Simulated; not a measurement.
# Structure relaxation of ZrBr

Theory: DFT PBE, scalar-relativistic, plane waves, PAW. Cutoff 420 eV, Γ-centred k mesh, Gaussian smearing, no spin polarisation in the final step.

This is the end of a relaxation of cell and atoms.

```xyz
2
Lattice="3.3541 0.0000 0.0000 -1.6770 2.9047 0.0000 0.0000 0.0000 4.3807" Properties=species:S:1:pos:R:3 pbc="T T T"
Zr    0.0000    0.0000    0.0000
Br    1.6770    0.9682    2.1903
```

The zero of energy is the elements' standard structures at the same level; no fitted shifts are applied.

What space group does it have?

P-6m2 (No. 187). Conventional cell: a = 3.354 Å, c = 4.381 Å. Zr is coordinated by 6 Br at 2.92 Å and 6 Zr at 3.35 Å; Br has 6 Zr at 2.92 Å and 6 Br at 3.35 Å.

How far does it lie from the elements in energy?

-0.39 eV/atom.

Is it a metal?

Yes, bands cross the Fermi level on the 18×18×12 mesh.

The final run used a 18×18×12 mesh on its 2-atom cell and 0.10 eV smearing. The k mesh leaves about 4 meV/atom of noise in metals. The cell came from a trial start, so ZrBr may not exist in this structure.

Cost: 3 runs of about 1.3 core-minutes in all, on Arm Neoverse V2 (shared hosts).